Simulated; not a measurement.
The calculation used an electronic-structure code, DFT PBE, scalar-relativistic, plane waves, PAW. Settings: cutoff 420 eV, Γ-centred meshes spaced at most about 0.3 Å⁻¹ (2π included), Gaussian smearing. No spin polarisation.

All energies are static (0 K, no zero-point motion).

Task: Order these relaxed structures of Y3ScO6 by energy, lowest first, with the energy over the lowest of them.
A.

```
CELL_PARAMETERS angstrom
2.84748 1.64399 4.97490
-2.84748 1.64399 4.97490
0.00000 -3.28798 4.97490
ATOMIC_POSITIONS crystal
Y 0.14125 0.14125 0.14125
Y 0.35877 0.35877 0.35877
Y 0.86118 0.86118 0.86118
Sc 0.64638 0.64638 0.64638
O 0.27588 0.93545 0.53977
O 0.02962 0.45708 0.75463
O 0.45708 0.75463 0.02962
O 0.53977 0.27588 0.93545
O 0.93545 0.53977 0.27588
O 0.75463 0.02962 0.45708
```

B.

```
CELL_PARAMETERS angstrom
3.61067 0.00000 0.00000
-1.80534 3.12694 0.00000
0.00000 0.00000 11.64246
ATOMIC_POSITIONS crystal
Y 0.66667 0.33333 0.37166
Y 0.66667 0.33333 0.88841
Y 0.33333 0.66667 0.62852
Sc 0.33333 0.66667 0.13114
O 0.66667 0.33333 0.16712
O 0.66667 0.33333 0.67690
O 0.33333 0.66667 0.31121
O 0.33333 0.66667 0.82700
O 0.00000 0.00000 0.00641
O 0.00000 0.00000 0.49164
```

C.

```
CELL_PARAMETERS angstrom
1.81711 1.04911 12.10918
-1.81711 1.04911 12.10918
0.00000 -2.09821 12.10918
ATOMIC_POSITIONS crystal
Y 0.16058 0.16058 0.16058
Y 0.32538 0.32538 0.32538
Y 0.90920 0.90920 0.90920
Sc 0.74772 0.74772 0.74772
O 0.08930 0.08930 0.08930
O 0.25659 0.25659 0.25659
O 0.80709 0.80709 0.80709
O 0.97156 0.97156 0.97156
O 0.69368 0.69368 0.69368
O 0.53079 0.53079 0.53079
```

Result: A (0 meV/atom), C (23 meV/atom), B (52 meV/atom). Forms: A R3; C R3m; B P3m1. Counting O atoms around Sc and Y (those within 1.25 times the shortest such distance or 1.15 times the sum of covalent radii; a plus sign parts nearer from farther groups; a slash parts the counts of unlike sites): A has Y 6, Sc 6; C has Y 3+4/4+3, Sc 5; B has Y 3+4/4+3/7, Sc 4+3. Origin: A and B, invented; C, invented, then shaken at random and relaxed again. Shaken at random and relaxed again, A came back. Shaken at random and relaxed again, B falls into C, 29 meV/atom lower, so it is a saddle point or a shallow minimum.

Cells without such a test can be saddle points. Some types were kept out of the candidates beforehand, so the set may lack a known form.
